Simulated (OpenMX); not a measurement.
# ZnO (Pm-3m) in OpenMX: settings compared

The runs below take ZnO through single point, with PBE, PBE+D3, PBE+D3(BJ), PBE+D4.

All numbers are computed with OpenMX 3.8.5; they aren't measurements. Logs are shortened: lines on timing, memory, paths and dates and some standing lists are left out, and cuts for length are marked.

**1. The crystal as given**

It takes space group Pm-3m (No. 221, cubic). The conventional cell has a = 2.688 Å, b = 2.688 Å, c = 2.688 Å, α = 90.00°, β = 90.00°, γ = 90.00°. Zn (site symmetry m-3m) has 8 O at 2.33 Å as nearest neighbours. Around O (site symmetry m-3m) lie 8 Zn at 2.33 Å.

The cell was built by a generator and needn't be a form met in nature.

**2. Single point, PBE**

run.py

```python
from ase.io import read
from ase.calculators.openmx import OpenMX

atoms = read('POSCAR')

def calculator():
    omx = OpenMX(
        label='ZnO',
        command='openmx',
        nohup=True,
        xc='GGA-PBE',
        kpts=(7, 7, 7),
        system_currentdirectory='./',
        data_path='./DFT_DATA13',
        level_of_fileout=0,
        definition_of_atomic_species=[['Zn', 'Zn6.0H-s3p2d2', 'Zn_PBE13H'], ['O', 'O6.0-s2p2d1', 'O_PBE13']],
        atoms_speciesandcoordinates_unit='Ang',
        atoms_speciesandcoordinates=[['1', 'Zn', '0', '0', '0', 10.0, 10.0], ['2', 'O', '0', '0', '0', 3.0, 3.0]],
        scf_spinpolarization='off',
        scf_electronictemperature=580.226,
        scf_energycutoff=500.0,
        scf_maxiter=100,
        scf_eigenvaluesolver='band',
        scf_mixing_type='rmm-diisk',
        scf_init_mixing_weight=0.05,
        scf_min_mixing_weight=0.001,
        scf_max_mixing_weight=0.3,
        scf_mixing_history=25,
        scf_mixing_startpulay=8,
        scf_criterion=1e-08,
    )
    return omx

atoms.calc = calculator()
print('stress_eV_A3', atoms.get_stress().round(8).tolist())
print('forces_eV_A', atoms.get_forces().round(6).tolist())
print('energy_eV', round(atoms.get_potential_energy(), 6))
```

POSCAR

```
ZnO
1.0
    2.6882100000      0.0000000000      0.0000000000
    0.0000000000      2.6882100000      0.0000000000
    0.0000000000      0.0000000000      2.6882100000
Zn O
1 1
Direct
    0.0000000000      0.0000000000      0.0000000000
    0.5000000000      0.5000000000      0.5000000000
```

Potentials or basis: OpenMX 2013 PBE set, Zn6.0H-s3p2d2, O6.0-s2p2d1, grid cutoff 500 Ry.

On the command line:

```console
$ python run.py > run.log
```

Log:

```text
Required cutoff energy (Ryd) for 3D-grids = 500.0000
      Used cutoff energy (Ryd) for 3D-grids = 495.6564, 495.6564, 495.6564
  Num. of grids of a-, b-, and c-axes = 36, 36, 36

  Num.Grid1.    36
  Num.Grid2.    36
  Num.Grid3.    36

  Cell_Volume =    131.094986828920 (Bohr^3)
  GridVol     =      0.002809820534 (Bohr^3)
  Cell vectors (bohr) of the grid cell (gtv)
    gtv_a =  0.141110563882,  0.000000000000,  0.000000000000
    gtv_b =  0.000000000000,  0.141110563882,  0.000000000000
    gtv_c =  0.000000000000,  0.000000000000,  0.141110563882
    |gtv_a| =  0.141110563882
    |gtv_b| =  0.141110563882
    |gtv_c| =  0.141110563882

***********************************************************

***********************************************************
                  SCF history at MD= 1
***********************************************************

   SCF=   1  NormRD=  1.000000000000  Uele= -35.332929870047
   SCF=   2  NormRD=  2.578764719141  Uele= -35.406978528300
   SCF=   3  NormRD=  2.529554503980  Uele= -35.414111809653
   SCF=   4  NormRD=  1.303558861414  Uele= -35.606974263353
   SCF=   5  NormRD=  0.686229389100  Uele= -35.739244355471
   SCF=   6  NormRD=  0.506218423423  Uele= -35.788327089769
   SCF=   7  NormRD=  0.356687110507  Uele= -35.794272859455
   SCF=   8  NormRD=  0.246144062519  Uele= -35.797501308098
   SCF=   9  NormRD=  0.007893032947  Uele= -35.808641702693
   SCF=  10  NormRD=  0.004290917565  Uele= -35.810628371507
   SCF=  11  NormRD=  0.001275209877  Uele= -35.809143750723
   SCF=  12  NormRD=  0.000054185193  Uele= -35.809890485977
   SCF=  13  NormRD=  0.000012452878  Uele= -35.809912174452
   SCF=  14  NormRD=  0.000002898091  Uele= -35.809905669141
   SCF=  15  NormRD=  0.000000001151  Uele= -35.809903673891
   SCF=  16  NormRD=  0.000000000191  Uele= -35.809903674605

***********************************************************
        Total energy (Hartree) at MD = 1
***********************************************************

  Uele.        -35.809903674605

  Ukin.        129.957164905872
  UH0.       -2438.376183411217
  UH1.           0.037819603965
  Una.        -103.718238816429
  Unl.         -29.642803941336
  Uxc0.        -13.348321037783
  Uxc1.        -13.348321037783
  Ucore.      2229.371682790383
  Uhub.          0.000000000000
  Ucs.           0.000000000000
  Uzs.           0.000000000000
  Uzo.           0.000000000000
  Uef.           0.000000000000
  UvdW           0.000000000000
  Utot.       -239.067200944329

  Note:
[... 19 lines left out ...]
  (see also PRB 72, 045121(2005) for the energy contributions)

  Chemical potential (Hartree)      -0.189706948218

***********************************************************
           Eigenvalues (Hartree) of SCF KS-eq.
***********************************************************

   Chemical Potential (Hatree) =  -0.18970694821846
   Number of States            =  26.00000000000007
   Eigenvalues
              Up-spin           Down-spin

   kloop=0
   k1=  -0.42857 k2=  -0.42857 k3=  -0.42857

    1   -4.78932171086013  -4.78932171086013
    2   -3.10638697954309  -3.10638697954309
    3   -3.10638570943926  -3.10638570943926
    4   -3.10638569107978  -3.10638569107978
    5   -0.77416874778594  -0.77416874778594
    6   -0.46080178217146  -0.46080178217146
[... 12 lines left out ...]
   19    0.57335545374026   0.57335545374026
   20    0.57335591667730   0.57335591667730
   [... 12 higher levels ...]

   kloop=1
   k1=  -0.42857 k2=  -0.42857 k3=  -0.28571

    1   -4.78934989958312  -4.78934989958312
    2   -3.10637216819251  -3.10637216819251
    3   -3.10636838823440  -3.10636838823440
    4   -3.10612110651870  -3.10612110651870
    5   -0.78568972370809  -0.78568972370809
    6   -0.45231934540854  -0.45231934540854
[... 12 lines left out ...]
   19    0.59897764333728   0.59897764333728
   20    0.61192737371548   0.61192737371548
   [... 12 higher levels ...]

   [... 169 further k-points ...]

   kloop=171
   k1=   0.00000 k2=  -0.00000 k3=   0.00000

    1   -4.78947940013283  -4.78947940013283
    2   -3.10561159058123  -3.10561159058123
    3   -3.10561156826147  -3.10561156826147
    4   -3.10561156025917  -3.10561156025917
    5   -0.87264685565601  -0.87264685565601
    6   -0.44209941849870  -0.44209941849870
[... 12 lines left out ...]
   19    0.45108805071719   0.45108805071719
   20    1.29338791900898   1.29338791900898
   [... 12 higher levels ...]

***********************************************************
                   Mulliken populations
***********************************************************

  Total spin moment (muB)   0.000000000

                    Up spin      Down spin     Sum           Diff
      1   Zn      9.775839241  9.775839241  19.551678482   0.000000000
      2    O      3.224160759  3.224160759   6.448321518   0.000000000

 Sum of MulP: up   =    13.00000 down          =    13.00000
              total=    26.00000 ideal(neutral)=    26.00000

  Decomposed Mulliken populations

    1   Zn          Up spin      Down spin     Sum           Diff
            multiple
  s           0    1.000078595  1.000078595   2.000157191   0.000000000
   sum over m      1.000078595  1.000078595   2.000157191   0.000000000
  s           1    0.306477116  0.306477116   0.612954233   0.000000000
   sum over m      0.306477116  0.306477116   0.612954233   0.000000000
  s           2   -0.002134594 -0.002134594  -0.004269189   0.000000000
   sum over m     -0.002134594 -0.002134594  -0.004269189   0.000000000
   sum over m+mul  1.304421117  1.304421117   2.608842235   0.000000000
  px          0    1.000088154  1.000088154   2.000176308   0.000000000
  py          0    1.000088155  1.000088155   2.000176309   0.000000000
  pz          0    1.000088135  1.000088135   2.000176269   0.000000000
   sum over m      3.000264443  3.000264443   6.000528887   0.000000000
  px          1    0.116642512  0.116642512   0.233285024   0.000000000
  py          1    0.116643109  0.116643109   0.233286217   0.000000000
  pz          1    0.116643032  0.116643032   0.233286063   0.000000000
   sum over m      0.349928652  0.349928652   0.699857304   0.000000000
   sum over m+mul  3.350193096  3.350193096   6.700386191   0.000000000
  d3z^2-r^2   0    0.987780873  0.987780873   1.975561747   0.000000000
  dx^2-y^2    0    0.987780874  0.987780874   1.975561748   0.000000000
  dxy         0    0.995811925  0.995811925   1.991623850   0.000000000
  dxz         0    0.995811925  0.995811925   1.991623851   0.000000000
  dyz         0    0.995811942  0.995811942   1.991623884   0.000000000
   sum over m      4.962997540  4.962997540   9.925995079   0.000000000
  d3z^2-r^2   1    0.000086410  0.000086410   0.000172819   0.000000000
  dx^2-y^2    1    0.000086323  0.000086323   0.000172647   0.000000000
  dxy         1    0.052684884  0.052684884   0.105369768   0.000000000
  dxz         1    0.052684862  0.052684862   0.105369724   0.000000000
  dyz         1    0.052685010  0.052685010   0.105370020   0.000000000
   sum over m      0.158227489  0.158227489   0.316454977   0.000000000
   sum over m+mul  5.121225028  5.121225028  10.242450056   0.000000000

    2    O          Up spin      Down spin     Sum           Diff
            multiple
  s           0    0.924264117  0.924264117   1.848528233   0.000000000
   sum over m      0.924264117  0.924264117   1.848528233   0.000000000
  s           1   -0.009859512 -0.009859512  -0.019719024   0.000000000
   sum over m     -0.009859512 -0.009859512  -0.019719024   0.000000000
   sum over m+mul  0.914404605  0.914404605   1.828809209   0.000000000
  px          0    0.762652487  0.762652487   1.525304974   0.000000000
  py          0    0.762651900  0.762651900   1.525303801   0.000000000
  pz          0    0.762651967  0.762651967   1.525303933   0.000000000
   sum over m      2.287956354  2.287956354   4.575912708   0.000000000
  px          1    0.006435904  0.006435904   0.012871808   0.000000000
  py          1    0.006435861  0.006435861   0.012871723   0.000000000
  pz          1    0.006435861  0.006435861   0.012871722   0.000000000
   sum over m      0.019307627  0.019307627   0.038615253   0.000000000
   sum over m+mul  2.307263981  2.307263981   4.614527962   0.000000000
  d3z^2-r^2   0    0.000100063  0.000100063   0.000200125   0.000000000
  dx^2-y^2    0    0.000100065  0.000100065   0.000200129   0.000000000
  dxy         0    0.000764017  0.000764017   0.001528033   0.000000000
  dxz         0    0.000764017  0.000764017   0.001528034   0.000000000
  dyz         0    0.000764013  0.000764013   0.001528026   0.000000000
   sum over m      0.002492174  0.002492174   0.004984347   0.000000000
   sum over m+mul  0.002492174  0.002492174   0.004984347   0.000000000

***********************************************************
       xyz-coordinates (Ang) and forces (Hartree/Bohr)
***********************************************************

<coordinates.forces
  2
    1    Zn     0.00000   0.00000   0.00000  -0.000000000195  0.000000000000 -0.000000000000
    2     O     1.34411   1.34411   1.34411   0.000000000190  0.000000000000  0.000000000000
coordinates.forces>

***********************************************************
       Fractional coordinates of the final structure
***********************************************************

     1     Zn     0.00000000000000   0.00000000000000   0.00000000000000
     2      O     0.50000000000000   0.50000000000000   0.50000000000000
```

It took 74 s on 1 thread of Arm Neoverse V1, shared host; peak memory 0.62 GiB.

Results:

* Free energy: -6505.3515 eV
* Pressure: 4.0 GPa
* Band gap on the k mesh: none (metal or under the smearing width)
* Mulliken charges: Zn +0.45; O -0.45 e

Caveat: Mulliken charges move with the basis; the basis of atomic orbitals isn't converged, which shifts pressures, moduli and gaps.

**3. Single point, PBE+D3**

Edit run.py of step 2 so:

```diff
@@ -2,2 +2,4 @@
 from ase.calculators.openmx import OpenMX
+from ase.calculators.mixing import SumCalculator
+from dftd3.ase import DFTD3
 
@@ -31,3 +33,3 @@
     )
-    return omx
+    return SumCalculator([omx, DFTD3(method='pbe', damping='d3zero')])
 
@@ -37 +39,2 @@
 print('energy_eV', round(atoms.get_potential_energy(), 6))
+print('dispersion_eV', round(atoms.calc.mixer.calcs[1].get_potential_energy(atoms), 6))
```

POSCAR is that of step 2.

Potentials or basis: OpenMX 2013 PBE set, Zn6.0H-s3p2d2, O6.0-s2p2d1, grid cutoff 500 Ry.

On the command line:

```console
$ python run.py > run.log
```

It took 74 s on 1 thread of Arm Neoverse V1, shared host; peak memory 0.62 GiB.

Results (log left out):

```yaml
Free_energy: -6505.8441 eV
Pressure: -0.6 GPa
Band_gap_on_the_k_mesh: none (metal or under the smearing width)
Mulliken_charges: Zn +0.45; O -0.45 e
Dispersion_energy_per_atom: -0.246 eV
```

Levels at points of the mesh, in eV from the Fermi level:
```
           k point  band 9  band 10  band 11  band 12  band 13  band 14  band 15  band 16  band 17  band 18
(0.00, 0.00, 0.00)   -5.83    -5.83    -1.29    -1.29    -1.29    -0.86    14.40    14.40    17.44    17.44
```

Caveat: Mulliken charges move with the basis; the basis of atomic orbitals isn't converged, which shifts pressures, moduli and gaps; pairwise dispersion overbinds metals, which lowers pressure and volume.

**4. Single point, PBE+D3(BJ)**

Edit run.py of step 3 so:

```diff
@@ -33,3 +33,3 @@
     )
-    return SumCalculator([omx, DFTD3(method='pbe', damping='d3zero')])
+    return SumCalculator([omx, DFTD3(method='pbe', damping='d3bj')])
```

POSCAR is that of step 3.

On the command line:

```console
$ python run.py > run.log
```

Run time: 74 s. Hardware: 1 thread of Arm Neoverse V1, shared host; peak memory 0.62 GiB.

Results (log left out):

* Free energy: -6505.9011 eV
* Pressure: -0.5 GPa
* Band gap on the k mesh: none (metal or under the smearing width)
* Mulliken charges: Zn +0.45; O -0.45 e
* Dispersion energy per atom: -0.275 eV

Levels at points of the mesh, in eV from the Fermi level:
```
           k point  band 9  band 10  band 11  band 12  band 13  band 14  band 15  band 16  band 17  band 18
(0.00, 0.00, 0.00)   -5.83    -5.83    -1.29    -1.29    -1.29    -0.86    14.40    14.40    17.44    17.44
```

Caveat: Mulliken charges move with the basis; the basis of atomic orbitals isn't converged, which shifts pressures, moduli and gaps; pairwise dispersion overbinds metals, which lowers pressure and volume.

**5. Single point, PBE+D4**

Edit run.py of step 4 so:

```diff
@@ -3,3 +3,3 @@
 from ase.calculators.mixing import SumCalculator
-from dftd3.ase import DFTD3
+from dftd4.ase import DFTD4
 
@@ -33,3 +33,3 @@
     )
-    return SumCalculator([omx, DFTD3(method='pbe', damping='d3bj')])
+    return SumCalculator([omx, DFTD4(method='pbe')])
```

POSCAR is that of step 4.

On the command line:

```console
$ python run.py > run.log
```

It took 77 s on 1 thread of Arm Neoverse V1, shared host; peak memory 0.62 GiB.

It converged, with:

```yaml
Free_energy: -6505.9177 eV
Pressure: 0.0 GPa
Band_gap_on_the_k_mesh: none (metal or under the smearing width)
Mulliken_charges: Zn +0.45; O -0.45 e
Dispersion_energy_per_atom: -0.283 eV
```

Levels at points of the mesh, in eV from the Fermi level:
| k point | band 11 | band 12 | band 13 | band 14 | band 15 | band 16 |
| --- | --- | --- | --- | --- | --- | --- |
| (0.00, 0.00, 0.00) | -1.29 | -1.29 | -1.29 | -0.86 | 14.40 | 14.40 |

Caveat: Mulliken charges move with the basis; the basis of atomic orbitals isn't converged, which shifts pressures, moduli and gaps; pairwise dispersion overbinds metals, which lowers pressure and volume.

**6. The runs side by side**

| level | gap on the mesh (eV) | pressure (GPa) |
| --- | --- | --- |
| PBE | none | 4.0 |
| PBE+D3 | none | -0.6 |
| PBE+D3(BJ) | none | -0.5 |
| PBE+D4 | none | 0.0 |

Alike in all rows: task single point; potentials or basis OpenMX 2013 PBE set, Zn6.0H-s3p2d2, O6.0-s2p2d1, grid cutoff 500 Ry; no spin polarisation; cell as given; k mesh 7 × 7 × 7; smearing fermi-dirac 0.05 eV.

Caveats: the basis of atomic orbitals isn't converged, which shifts pressures, moduli and gaps; pairwise dispersion overbinds metals, which lowers pressure and volume (some runs).

Total energies depend on the potentials used, so only differences within one code and one set of settings carry meaning.
